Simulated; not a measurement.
Method: DFT PBE, scalar-relativistic, plane waves, PAW, and for the lanthanide a 4f-in-core norm-conserving potential. Settings of the last relaxation (3-atom cell): 690 eV, 14×14×8 k points, Gaussian smearing of 0.10 eV, no spin polarisation.

Formation energies are uncorrected and count from the elements' standard states at the same level.

Task: Give a relaxed trial structure of a tetragonal metal that holds In and 2 more elements, with a formation energy near −1.70 eV/atom and a density near 7.08 g/cm³, in a cell of 3 atoms.

Result: SmInO, space group P4/mmm (No. 123). Sm is surrounded by 4 O at 2.36 Å, 4 Sm at 3.34 Å and 8 In at 3.78 Å; around In lie 2 O at 2.96 Å, 4 In at 3.34 Å and 8 Sm at 3.78 Å; around O lie 4 Sm at 2.36 Å and 2 In at 2.96 Å.

```
CELL_PARAMETERS angstrom
3.33785 0.00000 0.00000
0.00000 3.33785 0.00000
0.00000 0.00000 5.91690
ATOMIC_POSITIONS crystal
Sm 0.00000 0.00000 0.00000
In 0.50000 0.50000 0.50000
O 0.50000 0.50000 0.00000
```

| Item | Value |
| --- | --- |
| Volume per atom | 21.97 Å³ |
| Density | 7.08 g/cm³ |
| Energy over the elements | −1.70 eV/atom |
| Gap on the 14×14×8 mesh of the 3-atom cell | 0 eV (a metal) |

The structure comes from a generated guess, relaxed at this level; another structure or a mixture of phases may lie lower. The answer needn't be unique; the calculation gave this one.

Symmetry constrained the relaxation, so the result can be a saddle point.

The lanthanide is trivalent by construction, without f bands, f moments or other valences. The reference runs of the other elements, and any phases without the lanthanide, used 420 eV, which shifts energies against them by under 10 meV/atom. The lanthanide's reference is the lowest of its hcp, dhcp and fcc cells.

Wall times, where recorded: PBE single point (6 atoms), 15 s; PBE cell relaxation (2 runs, 3 to 6 atoms), 2.6 to 2.8 min each. They ran on one thread of Intel Xeon at 2.7 GHz. Launch command: `dft run input.yaml --threads 1 --pin off --max-ram 2560MiB --backend cpu --events-out ev --progress --plain --runs-dir out`. This isn't a like-for-like benchmark. The hosts were shared, so the times are rough. The program was a development build.
